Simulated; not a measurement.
The calculation used DFT PBE, scalar-relativistic, plane waves, PAW. Cutoff 420 eV, Γ-centred meshes of about 0.25 Å⁻¹ or finer for metals and 0.3 Å⁻¹ for insulators (2π included), Gaussian smearing. No spin polarisation.

Structures of AlN, relaxed with PBE:

A.

Space group P4_3 (No. 78). a = 5.621 Å, b = 5.621 Å, c = 2.991 Å, α = 90.00°, β = 90.00°, γ = 90.00°
```json
{"atom": "Al", "site": "4a", "symmetry": "1", "x": "0.3997", "y": "0.8325", "z": "0.4108"}
{"atom": "N", "site": "4a", "symmetry": "1", "x": "0.6228", "y": "0.8285", "z": "0.8942"}
```

B.

Space group F-43m (No. 216). a = 4.403 Å, b = 4.403 Å, c = 4.403 Å, α = 90.00°, β = 90.00°, γ = 90.00°
| atom | site | symmetry | x | y | z |
| --- | --- | --- | --- | --- | --- |
| Al | 4a | -43m | 0.0000 | 0.0000 | 0.0000 |
| N | 4d | -43m | 0.2500 | 0.2500 | 0.7500 |

With PBE the energies per atom relative to A are: B −379 meV.

Problem. Does r2SCAN, as single points on these cells at 500 eV, keep the order?

Solution. The order stays B < A.

```json
{"cell": "A", "group": "P4_3", "coarse PBE screen (meV/atom, to 10)": "0", "PBE, fine mesh (meV/atom)": "0", "r2SCAN at the PBE cell (meV/atom)": "0", "r2SCAN pressure (GPa)": "-4.3", "gap PBE (eV)": "2.66", "gap r2SCAN (eV)": "3.14"}
{"cell": "B", "group": "F-43m", "coarse PBE screen (meV/atom, to 10)": "-400", "PBE, fine mesh (meV/atom)": "-379", "r2SCAN at the PBE cell (meV/atom)": "-416", "r2SCAN pressure (GPa)": "-4.6", "gap PBE (eV)": "3.31", "gap r2SCAN (eV)": "3.92"}
```

Energies count from A, gaps are read on the mesh, and pressure is positive in compression.

Kohn–Sham gaps at this level usually fall short of measured ones. With atoms moved at random, B came back. A had no clear such test and can be a saddle point.

Wall time of the runs, where recorded: r2SCAN single point (2 runs, 2 to 8 atoms), 2.4 to 19 s each on one thread; PBE cell relaxation (2 runs, 2 to 8 atoms), 5 to 43 s each on one thread; PBE phonon run, 73 s on 3 threads. They ran on Arm Neoverse V1. Launch command of the longest: `dft run input.yaml --threads 3 --pin off --max-ram 7680MiB --backend cpu --events-out ev --progress --plain --runs-dir out`. Each time covers all that its run computed. The hosts were shared with other jobs. The program was a development build.
